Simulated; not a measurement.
# Is this ScF₃ structure stable?

The cell was found from a structure generator's guess, not taken from experiment.

These are results of DFT PBE, scalar-relativistic, plane waves, PAW, not measurements. Plane waves to 420 eV, a 6×6×4 mesh through Γ for the 16-atom cell and 0.02 eV Gaussian smearing; no spin polarisation.

```xyz
16
Lattice="5.3450 0.0000 0.0000 -2.6725 4.6289 0.0000 0.0000 0.0000 9.6850" Properties=species:S:1:pos:R:3 pbc="T T T"
Sc    0.0000    0.0000    4.8425
Sc    0.0000    0.0000    0.0000
Sc    2.6725    1.5430    2.4213
Sc    0.0000    3.0859    7.2638
F     3.2269    3.0690    3.6544
F     3.7169    0.2998    3.6544
F     1.0737    1.2600    3.6544
F     1.5988    3.3688    6.0307
F    -1.0444    4.3290    6.0307
F    -0.5544    1.5599    6.0307
F     2.1181    3.0690    1.1881
F     4.2713    1.2600    1.1881
F     1.6281    0.2998    1.1881
F     1.0444    4.3290    8.4969
F    -1.5988    3.3688    8.4969
F     0.5544    1.5599    8.4969
```

The zero of energy is the elements' standard structures at the same level (F₂ as a molecule); no fitted shifts are applied.

Q: These tests were run: energy against the elements; phonons on a 2×2×1 q mesh; elastic tensor. What do they show?

A:

```
                       test                         result
energy against the elements                 −3.939 eV/atom
  phonons on a 2×2×1 q mesh  no imaginary mode on the mesh
             elastic tensor        least eigenvalue 21 GPa
```

It fails none of these tests. Other phases of the system weren't compared here, so this isn't yet thermodynamic stability.

The run for the phonons used a 6×6×4 k mesh. The run for the elastic tensor used a 6×6×4 k mesh.

Wall times, where recorded: PBE single point (16 atoms), 4.2 s; PBE cell relaxation (16 atoms), 17 s; PBE elastic-constant run (16 atoms), 11 min; PBE phonon run, 26 min. They ran on 4 threads of Arm Neoverse V1. Launch command: `dft run input.yaml --threads 4 --pin off --max-ram 8192MiB --backend cpu --events-out ev --progress --plain --runs-dir out`. This isn't a like-for-like benchmark. The hosts were shared, so the times are rough. The program was a development build.
